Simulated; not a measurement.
# Errors in the atomisation enthalpy at 298 K

6 molecules with oxygen; the atomisation enthalpy at 298 K in kJ/mol, computed less measured. Shapes, held fixed at every level: PBE0-D4/def2-TZVP. Flexible molecules stand in one conformer, not always the lowest. Thermal terms are harmonic and unscaled (PBE0-D4/def2-TZVP); the spin-orbit lowering of the free atoms is taken from their spectra. Programs: an electronic-structure code. Measured values: Active Thermochemical Tables, CRC Handbook of Chemistry and Physics, NIST-JANAF tables.

Levels: A = wB97X-V/def2-TZVPP; B = B2PLYP/def2-TZVPP; C = CCSD(T)/def2-SVP.

```tsv
molecule	from tabulated heats	A	B	C
OCS (SMILES O=C=S)	1381	+4	+1	-87
C2H2O (SMILES C=C=O)	2168	-1	-7	-106
C3H2O3 (vinylene carbonate)	3753	-13	-62	-222
C3H6O2 (propionic acid)	4413	-2	-49	-207
C4H6O2 (gamma-butyrolactone)	5040	+14	-53	-227
C4H10O2 (1,1-dimethoxyethane)	5936	-1	-74	-279
```

Which level does best on this set, which worst, and which err to one side?


```json
{"level": "wB97X-V/def2-TZVPP", "kind": "range-separated hybrid", "mean error": "+0.2", "mean absolute error": "5.8", "worst case": "C4H6O2"}
{"level": "B2PLYP/def2-TZVPP", "kind": "double hybrid", "mean error": "-40.7", "mean absolute error": "41.0", "worst case": "C4H10O2"}
{"level": "CCSD(T)/def2-SVP", "kind": "coupled cluster or CI", "mean error": "-188.0", "mean absolute error": "188.0", "worst case": "C4H10O2"}
```

On this set wB97X-V/def2-TZVPP has the smallest mean absolute error and CCSD(T)/def2-SVP the largest. wB97X-V/def2-TZVPP is too low in 4 of 6; B2PLYP/def2-TZVPP is too low in 5 of 6; CCSD(T)/def2-SVP is too low in 6 of 6. Heats of the atoms come from ATcT where it has them. The levels differ in basis as well as in method. For B2PLYP/def2-TZVPP and CCSD(T)/def2-SVP the error tends to grow with the atomisation enthalpy. Correlated wave functions converge slowly with the basis. The set is small.

Time and hardware: 24 timed runs behind this (inputs of 3 to 16 atoms) took 0.45 s to 5.2 min of wall time each (median 4.4 s), on 2 to 4 threads of various AMD EPYC and Arm Neoverse processors (where recorded), plus one NVIDIA H100 GPU for 4 of the runs. Some hosts and some GPUs were shared, and the program was a development build.
